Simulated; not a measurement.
Computed with an electronic-structure code, DFT PBE, scalar-relativistic, plane waves, PAW. All cells share a 420 eV cutoff and Γ-centred k meshes spaced at most about 0.3 Å⁻¹ (about 0.25 or finer for metals, 2π included). No spin polarisation.

Each guess is relaxed in cell and atoms at zero pressure, on a coarse mesh first where it starts far from rest and then on a converged one. The steps can't lower the symmetry of the start, but it can rise. Energies are static (0 K, no zero-point motion).

Two unrelaxed guesses for Rb₂Ge₅:

A.

```
CELL_PARAMETERS angstrom
3.18994 1.84171 5.47348
-3.18994 1.84171 5.47348
0.00000 -3.68343 5.47348
ATOMIC_POSITIONS crystal
Rb 0.22427 0.22427 0.22427
Rb 0.77573 0.77573 0.77573
Ge 0.50000 0.50000 0.00000
Ge 0.00000 0.50000 0.50000
Ge 0.50000 0.00000 0.50000
Ge 0.57687 0.57687 0.57687
Ge 0.42313 0.42313 0.42313
```

B.

```
CELL_PARAMETERS angstrom
6.29553 0.00000 0.00000
-3.14777 5.45209 0.00000
0.00000 0.00000 5.24982
ATOMIC_POSITIONS crystal
Rb 0.33333 0.66667 0.50000
Rb 0.66667 0.33333 0.50000
Ge 0.50000 0.00000 0.00000
Ge 0.00000 0.50000 0.00000
Ge 0.50000 0.50000 0.00000
Ge 0.00000 0.00000 0.00000
Ge 0.00000 0.00000 0.50000
```

Question: Do they relax into the same structure? If not, which is lower?

Answer: No. A ends lower, by 0.35 eV/atom. A: R-3m at 27.6 Å³/atom → R-3m at 29.2 Å³/atom; B: P6/mmm at 25.7 Å³/atom → P6/mmm at 27.5 Å³/atom. Counting Ge atoms around Rb (those within 1.25 times the shortest such distance or 1.15 times the sum of covalent radii, 1.27 where that leaves under three; a plus sign parts nearer from farther groups), the end of A has Rb 3+9 and the end of B has Rb 9. The end of A holds Ge–Ge pairs (shortest 2.41 Å); in the end of B the shortest Ge–Ge distance is 2.98 Å. End of A. Conventional cell: a = 5.956 Å, c = 19.962 Å. Rb has 3 Ge at 3.44 Å, 6 Ge at 3.77 Å, 3 Rb at 3.99 Å and 3 Ge at 4.09 Å; Ge on a site of symmetry 2/m is surrounded by 2 Ge at 2.73 Å, 4 Ge at 2.98 Å and 4 Rb at 3.77 Å; Ge on a site of symmetry 3m has 1 Ge at 2.41 Å, 3 Ge at 2.73 Å, 3 Rb at 3.44 Å and 3 Rb at 4.09 Å. End of B. Conventional cell: a = 5.954 Å, c = 6.272 Å. Rb is surrounded by 3 Rb at 3.44 Å and 9 Ge at 3.44–3.58 Å; around Ge on a site of symmetry mmm lie 6 Ge at 2.98 Å and 4 Rb at 3.58 Å; Ge on a site of symmetry 6/mmm has 8 Ge at 2.98–3.14 Å; 1 more site not described.

Ends held by symmetry can be saddle points. Even the lowest of the cells shown lies +0.10 eV/atom against the elements. Some types were kept out of the candidates beforehand, so the set may lack a known form.
